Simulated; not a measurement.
# Nb₂SnSe: a bulk modulus from differences

It was reached by relaxing an invented guess, and it needn't be the stable form of this composition.

All numbers below come from DFT PBE, scalar-relativistic, plane waves, PAW. The final run on the 4-atom cell used 420 eV, a Γ-centred 12×12×6 mesh, 0.10 eV smearing and no spin polarisation.

Space group P-6m2 (No. 187). a = 3.380 Å, b = 3.380 Å, c = 7.798 Å, α = 90.00°, β = 90.00°, γ = 120.00°
```json
{"atom": "Nb", "site": "2h", "symmetry": "3m.", "x": "0.3333", "y": "0.6667", "z": "0.7249"}
{"atom": "Sn", "site": "1e", "symmetry": "-6m2", "x": "0.6667", "y": "0.3333", "z": "0.0000"}
{"atom": "Se", "site": "1b", "symmetry": "-6m2", "x": "0.0000", "y": "0.0000", "z": "0.5000"}
```

The cell was set to several volumes, with shape and atoms relaxed at each where symmetry leaves them free. Pressure is positive in compression, and energies count from the lowest row. No row has a gap on its mesh.

```tsv
row	V (Å³/atom)	P (GPa)	ΔE (meV/atom)
1	16.978	20.53	126.5
2	17.557	13.71	65.2
3	18.136	?	?
4	18.714	3.28	6.9
5	19.293	0.00	0.0
6	19.872	-3.51	6.4
7	20.451	-6.56	24.7
8	21.223	-9.94	64.7
```

Question: Find B = −V·ΔP/ΔV from rows 4 and 6 and from rows 1 and 2, and from the two its slope B′ and its value B0 at zero pressure.

Answer: Rows 4 and 6 give −(18.714 + 19.872)/2 × (-3.51 − (3.28))/(19.872 − 18.714) = 113.1 GPa at a mean pressure of -0.11 GPa. Rows 1 and 2 give −(16.978 + 17.557)/2 × (13.71 − (20.53))/(17.557 − 16.978) = 203.4 GPa at a mean pressure of 17.12 GPa. So B′ = (203.4 − 113.1)/(17.12 − (-0.11)) = 5.24 and B0 = 113.1 − 5.24 × (-0.11) = 113.7 GPa. A third-order Birch–Murnaghan fit to all the energies gives B0 = 121.5 GPa and B′ = 4.2, with a misfit of 0.6 meV/atom rms that points to a change of structure or state along the series.

Question: Estimate the pressure and energy of row 3.

Answer: From row 5, V0 = 19.293 × (1 + (0.00)/113.7) = 19.293 Å³/atom. Murnaghan's form P = (B0/B′)·[(V0/V)^B′ − 1] gives (113.7/5.24) × [(19.293/18.136)^5.24 − 1] = 8.30 GPa; the computed pressure is 7.97 GPa, so the estimate is off by +0.33 GPa. The work of compression from row 4, with the mean of the two pressures, gives ΔE = 6.9 + (8.30 + 3.28)/2 × (18.714 − 18.136)/160.2 × 1000 = 27.8 meV/atom (1 eV/Å³ = 160.2 GPa); the computed value is 26.4 meV/atom.

All volumes keep the k mesh of the relaxed cell. A later test with randomly moved atoms came back to the same energy, though modes that don't fit the test's cell weren't probed.

Wall time of the runs with 4 atoms in the input, where recorded: PBE cell relaxation (2 runs), 83 s to 3 min each; PBE fixed-volume relaxation (7 runs), 1.8 to 4 min each. They ran on one thread of Intel Xeon at 2.5 GHz (Skylake/Cascade Lake). Launch command: `dft run input.yaml --threads 1 --pin off --max-ram 2560MiB --backend cpu --events-out ev --progress --plain --runs-dir out`. The times give a sense of scale, and aren't a controlled comparison. The hosts were shared, and the program was a development build.
